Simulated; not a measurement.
**Ga started on a Si site next to a N vacancy in β-Si3N4, 41 atoms, charge 0 (first site at 0.232, 0.406, 0.417 in fractions of the cell)**

All numbers come from an electronic-structure code (PAW, plane waves, no spin–orbit coupling) at the single k point (¼, ¼, ¼) without its symmetry partners. The atoms were relaxed with PBEsol in a fixed cell; other functionals are single points on those atoms unless said otherwise. The valence top and gap of the host come from its small cell on a dense mesh, with the band extrema sought between the mesh points, lined up by the mean potential, PBEsol gap 4.19 eV, HSE06 gap 5.76 eV.

Cell: a = 7.625 Å, b = 7.625 Å, c = 8.731 Å, α = 90.00°, β = 90.00°, γ = 120.00°.

Nearest atoms after relaxation, from the placed atom (for vacancies from the middle of the vacant sites): N at 1.88 Å, N at 1.88 Å, N at 1.90 Å, Si at 2.83 Å, Si at 2.87 Å, Si at 2.92 Å, Si at 2.92 Å, N at 2.96 Å.

Chemical potentials μ are those of reference phases of the elements at zero temperature by the same functional (the usual solids, diamond for C, grey Sn, and the molecules H2, N2, O2, F2, Cl2, Br2 and S8).

| functional | E(defect) − E(host) − Σ nμ + q·E_VBM (eV) | monopole (eV) | alignment (eV) | formation energy at E_F = VBM (eV) | moment (μB) | wall time, shared host |
| --- | --- | --- | --- | --- | --- | --- |
| PBEsol | 5.48 | 0.00 | 0.00 | 5.48 | 0 (no spin) | 20 s on 7 threads of Neoverse-V2 (relaxation) |

(1) Estimate the formation energy and moment that HSE06 gives on these atoms.

HSE06 one-electron levels near the gap (the ten most localised at most), from the host's valence top:

```
level (eV)  spin  filling  atoms sharing it  element of the atom with most weight
      3.91  both     0.00               6.8                                    Si
      4.85  both     0.00               8.2                                    Ga
      5.92  both     0.00              16.0                                spread
```

All elements are taken at their own reference at once; growth conditions shift these energies, within the limits that competing phases set.

One k point and a cell of this size can leave errors of several tenths of an eV in such numbers.

Answers

(1) 5.59 eV at E_F = VBM, moment 0 (no spin).

Ga and the N vacancy compensate each other electronically. Ga brings one valence electron fewer than Si, while removing N leaves an odd electron among the dangling bonds, so the neutral pair has an even count and can in principle pair all its electrons. The three short Ga–N distances fit trivalent Ga, and the next N, at 2.96 Å, is too far away for an ordinary bond. The two remaining electrons probably form a Si–Si bond across the vacancy. The empty Si-weighted level at 3.91 eV, in the upper part of the gap, would then be its antibonding partner, and the empty level at 4.85 eV probably has Ga p character. Both could act as electron traps, though their one-electron positions are not charge transition levels. PBEsol and HSE06 give similar, large formation energies, perhaps because no listed gap level is occupied. Whether Ga and the vacancy attract each other remains open, since that requires the energies of the two defects apart.
